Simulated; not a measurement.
**GeBr2: a closer look at a trial structure**

The task, for GeBr2: repeat the electronic structure at other levels of theory.

Program: an electronic-structure code. Level of theory: DFT PBE, scalar-relativistic, plane waves, PAW, unless a step names another level. These are calculated values, not measurements.

### Step 1. The structure to begin with

The structure is triclinic, space group P-1 (No. 2). The conventional cell has a = 7.082 Å, b = 8.538 Å, c = 30.217 Å, α = 90.00°, β = 90.00°, γ = 90.06°. Ge (site symmetry 1) has 4 Br at 2.61 to 2.92 Å as nearest neighbours. Around Ge (site symmetry 1) lie 4 Br at 2.61 to 2.93 Å. Around Br (site symmetry 1) lie 2 Ge at 2.65 to 2.80 Å. Around Br (site symmetry 1) lie 2 Ge at 2.61 to 2.92 Å. Br (site symmetry 1) has 2 Ge at 2.61 to 2.93 Å as nearest neighbours. Br (site symmetry 1) has 2 Ge at 2.65 to 2.81 Å as nearest neighbours.

As a file:

```cif
data_structure
_symmetry_space_group_name_H-M 'P 1'
_symmetry_Int_Tables_number 1
_cell_length_a 8.5375
_cell_length_b 7.0816
_cell_length_c 30.2171
_cell_angle_alpha 90.000
_cell_angle_beta 90.000
_cell_angle_gamma 89.944
_cell_volume 1826.90
loop_
_atom_site_label
_atom_site_type_symbol
_atom_site_fract_x
_atom_site_fract_y
_atom_site_fract_z
_atom_site_occupancy
Ge1 Ge 0.00368 0.02113 0.26236 1
Ge2 Ge 0.50365 0.97907 0.26724 1
Ge3 Ge 0.24637 0.52079 0.26232 1
Ge4 Ge 0.74628 0.47896 0.26710 1
Br1 Br 0.22279 0.18528 0.21361 1
Br2 Br 0.78165 0.14667 0.21064 1
Br3 Br 0.96835 0.35326 0.31881 1
Br4 Br 0.52729 0.31479 0.31589 1
Br5 Br 0.28163 0.85415 0.31887 1
Br6 Br 0.72298 0.81499 0.31592 1
Br7 Br 0.46830 0.64602 0.21064 1
Br8 Br 0.02703 0.68489 0.21360 1
```

It is the end of an earlier relaxation with the same method, from a generated guess; it needn't be the stable form of this composition. At a tolerance of 0.02 Å it has layer group p2_1/b11 (No. 17); it has 5.04 Å²/atom, an uncorrected energy of -0.58 eV/atom over the elements and, on its mesh, gap 2.53 eV.

It is a sheet, periodic along a and b, with vacuum along c; volumes and pressures of the box carry no meaning, and space groups named for it are those of the box.

### Step 2. Level of theory: r2SCAN

input.yaml reads:

```yaml
crystal:
  lattice:
    - [8.537522, 0.006055, 0.0]
    - [0.001884, 7.081559, 0.0]
    - [0.0, 0.0, 30.217114]
  atoms:
    - { symbol: Ge, position: [0.00368, 0.021132, 0.262361] }
    - { symbol: Ge, position: [0.503651, -0.020931, 0.267239] }
    - { symbol: Ge, position: [0.246369, 0.520791, 0.262317] }
    - { symbol: Ge, position: [0.746279, 0.47896, 0.2671] }
    - { symbol: Br, position: [0.222792, 0.185284, 0.213615] }
    - { symbol: Br, position: [0.781652, 0.146666, 0.210639] }
    - { symbol: Br, position: [-0.031653, 0.353258, 0.318808] }
    - { symbol: Br, position: [0.527295, 0.314791, 0.315892] }
    - { symbol: Br, position: [0.281633, 0.854149, 0.318871] }
    - { symbol: Br, position: [0.722976, 0.814985, 0.315923] }
    - { symbol: Br, position: [0.468295, 0.646023, 0.210644] }
    - { symbol: Br, position: [1.027031, 0.684893, 0.213598] }
  periodic: [true, true, false]
basis:
  ecutwfc: 500
kpoints:
  mp_grid: { grid: [4, 4, 1] }
  band_path:
    path: [[0.5, 0.0, 0.0], [0.0, 0.0, 0.0], [0.0, -0.5, 0.0]]
    npoints: 10
hamiltonian:
  xc: r2scan
scf:
  occupations: { method: gaussian, width: 0.02 }
  n_extra_bands: 30
output:
  forces: true
  stress: true
  eigenvalues: true
  populations: true
  dos: { projected: true, de: 0.02, nscf_kmesh: { grid: [6, 6, 1] } }
  bader: false
```

Started as:

```console
> dft run input.yaml --threads 4 --pin off --max-ram 8192MiB --backend cpu --events-out ev --progress --plain --runs-dir out
```

What it wrote:

```text
Warning: RAYON_NUM_THREADS=4 ignored (pool sized by the plan → 4); use --threads N
scf.n_extra_bands = 30 over 56 filled bands (N_el = 112.0): the run solves 86 bands
Engine: dft, aarch64-unknown-linux-gnu
Pseudopotentials: kind: paw
Pseudopotential: Ge, paw, valence charge 14, recommended cutoff 500 eV (meta_gga), Ge.paw
Pseudopotential: Br, paw, valence charge 7, recommended cutoff 500 eV (meta_gga), Br.paw
Functional definition: r2SCAN
  parameter k0 = 0.174
  parameter k1 = 0.065
  parameter a1 = 4.9479
  exchange = r2scan_x(k0 = k0, k1 = k1, a1 = a1)
  correlation = r2scan_c
Crystal: 12 atoms, lattice volume = 1826.895 Å³
Basis set: ecut = 500 eV, 46421 PW (Γ), exchange–correlation on 256×216×900 points (64 copies of the dense FFT grid, shifted against one another)
Bands: 86, of which v1, the nominal top of the filled ones, is band 56 counted from 1 (55 counted from 0)
Symmetry: 1 space group operations
Space group: P1 (ITA 1), of the structure as read, at distance tolerance 1.2e-4 Å
k-points: 10 of 16 (time reversal used)
Non-local potential: Ge, projectors of the file, l = 0: 2, l = 1: 2, l = 2: 3, l = 3: 1
Non-local potential: Br, projectors of the file, l = 0: 2, l = 1: 2, l = 2: 2
PAW form: soft (Blöchl's): semilocal exchange-correlation on the pseudo side does not see the compensation charge
PAW frozen core: Ge, regenerated for the run's functional (the file was generated under x = pbe(κ = 0.804, μ = 0.2195149727645171), c = pbe(β = 0.06672455060314922))
PAW frozen core: Br, regenerated for the run's functional (the file was generated under x = pbe(κ = 0.804, μ = 0.2195149727645171), c = pbe(β = 0.06672455060314922))
PAW one-centre angular grid: Ge, 590 points (default); XC on 160 Gauss nodes
PAW one-centre angular grid: Br, 302 points (default); XC on 160 Gauss nodes
Initial density: superposition of atomic densities (neutral atoms: chi_scale 0, normalization atom), corrected by the library's trained network
Initial wavefunctions: pseudopotential atomic-orbital guess
Functional: x = r2scan, c = r2scan; τ floored in thin density (d = 2e-4 eV/Å³)
SCF iter   1: F=—  HF=-39561.054823 eV  |F-HF|=—  |Δ(HF+E_count)|=         —  Δρ=1.77e-3  dr2=7.25e-2  dr2_τ=2.15e-2  ethr=1.77e-3  ⟨swp⟩=10.2  Hψ=5039  notcnv=0  defer=125
preconditioner: auto → Resta (q_TF=auto, 1.713 Å⁻¹)  ε∞=1.4  [insulator: Δε(μ)=2.898 eV  Ē_g=11.960 eV  σ=0.020 eV  W_gap=1.00  n_scr=146 (ndim 8)  ℏωp=7.4 eV  f_vac=0.770  D(μ)=0.00/eV (n_scr^D=0)  ε∞_Penn≈1.4  vacuum switching on, ρ_ref=1.0e-2 e/Å³]
SCF iter   2: F=—  HF=-39561.081376 eV  |F-HF|=—  |Δ(HF+E_count)|=   2.66e-2  Δρ=5.65e-4  dr2=6.11e-3  dr2_τ=7.78e-4  ethr=6.47e-5  ⟨swp⟩=3.3  Hψ=1706  notcnv=0  defer=238
SCF iter   3: F=—  HF=-39561.084346 eV  |F-HF|=—  |Δ(HF+E_count)|=   2.97e-3  Δρ=2.84e-4  dr2=1.89e-3  dr2_τ=3.44e-5  ethr=5.45e-6  ⟨swp⟩=3.4  Hψ=1349  notcnv=0  defer=238
SCF iter   4: F=—  HF=-39561.085513 eV  |F-HF|=—  |Δ(HF+E_count)|=   1.17e-3  Δρ=9.73e-5  dr2=2.45e-4  dr2_τ=7.71e-6  ethr=1.69e-6  ⟨swp⟩=2.6  Hψ=1080  notcnv=0  defer=238
SCF iter   5: F=—  HF=-39561.085619 eV  |F-HF|=—  |Δ(HF+E_count)|=   1.05e-4  Δρ=2.33e-5  dr2=9.78e-6  dr2_τ=3.07e-7  ethr=2.19e-7  ⟨swp⟩=2.0  Hψ=1174  notcnv=0  defer=238
SCF iter   6: F=—  HF=-39561.085692 eV  |F-HF|=—  |Δ(HF+E_count)|=   7.31e-5  Δρ=1.25e-5  dr2=2.30e-5  dr2_τ=2.59e-7  ethr=8.73e-9  ⟨swp⟩=3.1  Hψ=1471  notcnv=0  defer=238
SCF iter   7: F=—  HF=-39561.085689 eV  |F-HF|=—  |Δ(HF+E_count)|=   2.70e-6  Δρ=3.06e-6  dr2=5.14e-7  dr2_τ=1.30e-8  ethr=8.73e-9  ⟨swp⟩=2.0  Hψ=839  notcnv=0  defer=238
SCF iter   8: F=-39561.085690 eV  HF=-39561.085689 eV  |F-HF|=5.99e-8  |Δ(HF+E_count)|=   4.27e-7  Δρ=1.13e-6  dr2=2.96e-8  dr2_τ=2.32e-9  ethr=8.93e-11  ⟨swp⟩=28.6  Hψ=7619  notcnv=0
SCF 1 converged in 8 iterations: F = -39561.085690 eV  dr2 = 2.96e-8
NSCF: frozen V_eff on 21 k-points
NSCF: frozen V_eff on 20 k-points
SCF converged after 8 iterations
Free energy (F): -39561.085690 eV
Harris-Foulkes:  -39561.085689 eV  (|F-HF|=5.99e-8)
Internal energy: -39561.085690 eV  (E = F + TS)
E sigma→0 (E₀):  -39561.085690 eV
Fermi energy:    -5.472006 eV
--- Per-component energies (eV) ---
  E_band       = -2126.496949
  E_kinetic    = 1494.090559
  E_local      = -127625.862831  (includes V_loc(G=0)·N_el)
  E_nonlocal   = 2211.123070
  E_hartree    = 62119.052204
  E_xc         = -2272.313961
  E_vxc        = -1176.211515  (∫ρ·V_xc dr)
  E_paw        = -26268.110554  (= ΣΔE_a)
  E_vpaw       = -1331.014644  (= ΣTr[D̂ρ^β])
  E_aug_tail   = 0.000062  (compensation charges beyond the density's cutoff)
  E_vtau       = 63.282007  (kinetic-family band-sum trace: ∫τ·v_τ [+ j·A + Jᵃ·Aᵃ] dr)
  E_ewald      = 50786.544374
  E_core_change = -5.608613  (= ΣΔE_core)
  E_smearing   = -0.000000  (= −TS)
  E_closure    = 0.000000  (closes the sum)
  Σ components = -39561.085690   (vs F -39561.085690, Δ=0.00e0)
--- Forces (eV/Å), atoms counted from 1 ---
  atom   1  Ge    -0.01688480     0.08317070    -0.18825499
  atom   2  Ge    -0.01477489    -0.08234215     0.18842486
  atom   3  Ge     0.01378420     0.08449859    -0.19319356
  atom   4  Ge     0.01660114    -0.08442569     0.18766217
  atom   5  Br    -0.11175387    -0.00839083     0.12703917
  atom   6  Br     0.13204054    -0.03834728     0.13938875
  atom   7  Br    -0.13171256     0.03944162    -0.13728944
  atom   8  Br     0.11136572     0.00923550    -0.12667903
  atom   9  Br     0.13473780     0.03852099    -0.13813975
  atom  10  Br    -0.11440934     0.00932922    -0.12681438
  atom  11  Br    -0.13466580    -0.04042904     0.14024466
  atom  12  Br     0.11567214    -0.01026429     0.12764040
  max |Σ_I F_I| component: 2.89e-5 eV/Å
--- 2D stress c σ (N/m, compression-positive) ---
       -0.587458      -0.005623       0.000000
       -0.005623      -0.538460       0.000000
        0.000000       0.000000       0.000000
  P = ½ c Tr σ = -0.5630 N/m
--- Band table (eV; the first three rows and the last of 10) ---
  k-point 0: bands = ["-31.4447", "-31.4417", "-31.4401", "-31.4396", "-31.4337", "-31.4331", "-31.4322", "-31.4307", "-31.4227", "-31.4215", "-31.4201", "-31.4198", "-31.4191", "-31.4184", "-31.4178", "-31.4169", "-31.4076", "-31.4064", "-31.4058", "-31.4045", "-21.7315", "-21.3523", "-21.2257", "-21.1216", "-21.0623", "-21.0550", "-21.0090", "-20.9963", "-14.2133", "-14.1824", "-14.0600", "-13.5129", "-10.6900", "-10.1756", "-10.1698", "-10.0431", "-9.8952", "-9.7576", "-9.3527", "-9.2963", "-9.0464", "-8.8451", "-8.8048", "-8.6461", "-8.4114", "-8.3490", "-8.2084", "-8.1775", "-8.1755", "-8.1497", "-8.0375", "-7.9462", "-7.5195", "-7.4066", "-7.0837", "-6.9484", "-4.0326", "-3.0660", "-3.0417", "-2.9452", "-2.6660", "-2.5425", "-2.2874", "-2.2116", "-2.1907", "-1.9077 (-1.9077°)", "-1.8902 (-1.8902°)", "-1.8072 (-1.8072°)", "-0.1130 (-0.1289°)", "-0.0007 (-0.0414°)", "0.3930", "0.6542", "0.7735", "1.5058", "1.5841", "1.6338", "1.6565", "1.6695", "1.7802", "1.8335", "1.9617", "1.9969", "2.1937", "2.4986", "2.5048", "2.5329"]
  k-point 1: bands = ["-31.4440", "-31.4417", "-31.4407", "-31.4400", "-31.4336", "-31.4330", "-31.4322", "-31.4310", "-31.4226", "-31.4215", "-31.4201", "-31.4196", "-31.4190", "-31.4184", "-31.4179", "-31.4169", "-31.4076", "-31.4064", "-31.4058", "-31.4045", "-21.6665", "-21.3107", "-21.2973", "-21.1648", "-21.0933", "-21.0809", "-20.9796", "-20.9765", "-14.2056", "-14.1024", "-14.0582", "-13.5801", "-10.4828", "-10.4327", "-10.3679", "-9.7050", "-9.6891", "-9.6231", "-9.3948", "-9.3058", "-9.0523", "-8.9448", "-8.8197", "-8.6825", "-8.4490", "-8.4323", "-8.3464", "-8.2961", "-8.1974", "-8.1595", "-8.0377", "-7.9558", "-7.3775", "-7.2593", "-7.2073", "-7.0426", "-3.6168", "-3.1474", "-3.0819", "-2.8169", "-2.7936", "-2.7254", "-2.3797", "-2.2780", "-2.2143", "-1.9582", "-1.8098 (-1.8098°)", "-1.7673 (-1.7673°)", "0.1029 (0.0835°)", "0.1590 (0.1272°)", "0.5486", "0.5915", "0.7065", "0.9047", "0.9362", "1.3936", "1.6840", "1.7680", "1.9417", "2.0045", "2.0795", "2.1207", "2.1879", "2.2578", "2.3594", "2.4046"]
  k-point 2: bands = ["-31.4430", "-31.4420", "-31.4415", "-31.4404", "-31.4335", "-31.4326", "-31.4324", "-31.4312", "-31.4225", "-31.4215", "-31.4201", "-31.4194", "-31.4189", "-31.4184", "-31.4180", "-31.4169", "-31.4076", "-31.4064", "-31.4058", "-31.4045", "-21.4993", "-21.4930", "-21.2123", "-21.2078", "-21.1239", "-21.1229", "-20.9633", "-20.9632", "-14.1734", "-14.1718", "-13.7905", "-13.7867", "-10.5342", "-10.5323", "-9.9227", "-9.9193", "-9.4424", "-9.4366", "-9.3260", "-9.3223", "-9.2012", "-9.1966", "-8.8987", "-8.8921", "-8.3859", "-8.3800", "-8.3048", "-8.3025", "-8.1844", "-8.1829", "-7.9949", "-7.9944", "-7.4628", "-7.4581", "-7.0383", "-7.0336", "-3.3052", "-3.3010", "-3.1162", "-3.1089", "-2.5022", "-2.4998", "-2.4109", "-2.4013", "-2.1945", "-2.1934", "-1.7495", "-1.7485", "0.2515 (0.2513°)", "0.2526 (0.2525°)", "0.5616 (0.5532°)", "0.5621 (0.5537°)", "0.7232 (0.6930°)", "0.7241 (0.6937°)", "1.1843", "1.1887", "1.3782", "1.3784", "1.5734", "1.5742", "2.3159", "2.3206", "2.3597", "2.3643", "2.4913", "2.4922"]
  k-point 9: bands = ["-31.4426", "-31.4419", "-31.4415", "-31.4405", "-31.4334", "-31.4326", "-31.4324", "-31.4313", "-31.4219", "-31.4209", "-31.4208", "-31.4198", "-31.4191", "-31.4183", "-31.4180", "-31.4169", "-31.4073", "-31.4062", "-31.4061", "-31.4047", "-21.4208", "-21.4153", "-21.3484", "-21.3421", "-21.0477", "-21.0434", "-20.9889", "-20.9877", "-14.0263", "-14.0213", "-13.9106", "-13.9085", "-10.1600", "-10.1596", "-10.0964", "-10.0935", "-9.8451", "-9.8433", "-9.4638", "-9.4574", "-9.0151", "-9.0106", "-8.9411", "-8.9382", "-8.4957", "-8.4905", "-8.3882", "-8.3821", "-8.1386", "-8.1362", "-8.0390", "-8.0362", "-7.0958", "-7.0904", "-7.0441", "-7.0399", "-2.9882", "-2.9858", "-2.8938", "-2.8830", "-2.5597", "-2.5576", "-2.4984", "-2.4924", "-2.2463", "-2.2440", "-1.9393", "-1.9359", "0.7107 (0.7105°)", "0.7109 (0.7107°)", "0.8987 (0.8971°)", "0.9018 (0.9001°)", "1.0547 (1.0485°)", "1.0576 (1.0513°)", "1.1270 (1.1151°)", "1.1287 (1.1168°)", "1.2517 (1.2178°)", "1.2544 (1.2204°)", "1.3916", "1.3937", "1.8210", "1.8232", "1.8324", "1.8350", "1.9760", "1.9772"]
  ° read free of the cell's end (the report's vacuum.weakly_bound_levels)
--- Löwdin populations: 12 sites ---
  site symbol       q [e]
     0     Ge     13.6051
     1     Ge     13.6053
     2     Ge     13.6051
     3     Ge     13.6049
     4     Br      7.1427
     5     Br      7.1669
     6     Br      7.1666
     7     Br      7.1429
     8     Br      7.1672
     9     Br      7.1438
    10     Br      7.1672
    11     Br      7.1440
  spilling = 0.003019 (of n_electrons = 112.000000)
```

Run time: 8.4 min. Hardware: 4 threads of Arm Neoverse V2, shared host; peak memory 6.7 GiB.

By site:

| atom | Löwdin electrons |
| --- | --- |
| Ge1 | 13.61 |
| Ge2 | 13.61 |
| Ge3 | 13.61 |
| Ge4 | 13.60 |
| Br5 | 7.14 |
| Br6 | 7.17 |
| Br7 | 7.17 |
| Br8 | 7.14 |
| Br9 | 7.17 |
| Br10 | 7.14 |
| Br11 | 7.17 |
| Br12 | 7.14 |

The Löwdin counts miss 0.34 of the 112 electrons, which the atomic orbitals do not span, so they are no charges.

bands.tsv at the labelled points (eV, zero at the valence-band top; the bands nearest the gap):

| point | band 53 | band 54 | band 55 | band 56 | band 57 | band 58 | band 59 | band 60 |
| --- | --- | --- | --- | --- | --- | --- | --- | --- |
| Y | -0.17 | -0.17 | -0.02 | -0.02 | 3.61 | 3.61 | 4.06 | 4.06 |
| Γ | -0.62 | -0.51 | -0.18 | -0.05 | 2.87 | 3.83 | 3.86 | 3.96 |
| Z | -0.56 | -0.56 | -0.14 | -0.13 | 3.59 | 3.60 | 3.78 | 3.79 |

Highest filled and lowest empty level along the path:

```
distance (1/Å)  highest filled (eV)  lowest empty (eV)
          0.00                -0.02               3.61
          0.15                 0.00               3.24
          0.29                -0.04               2.92
          0.46                -0.09               2.95
          0.63                -0.10               3.38
          0.81                -0.13               3.59
```

States per cell in windows of 1 eV, from dos.tsv and pdos.tsv (zero at the valence-band top):

```csv
from,to,total,Ge 4s,Ge 4p,Br 4p
-7,-6,2.82,1.83,0.00,0.69
-6,-5,0.00,0.00,0.00,0.00
-5,-4,0.00,0.00,0.00,0.00
-4,-3,7.68,0.04,2.05,5.42
-3,-2,12.95,0.12,2.47,10.16
-2,-1,19.37,0.08,0.55,18.59
-1,0,7.98,1.72,0.29,5.90
0,1,0.02,0.00,0.00,0.02
1,2,0.00,0.00,0.00,0.00
2,3,0.08,0.00,0.06,0.01
3,4,5.94,0.03,4.32,0.99
4,5,14.74,0.04,10.05,3.56
5,6,3.24,0.02,1.95,0.95
6,7,0.71,0.00,0.00,0.00
7,8,11.75,0.00,0.08,0.04
```

A further 61 or so states lie below the table's range.

[end of part 1 of 2]
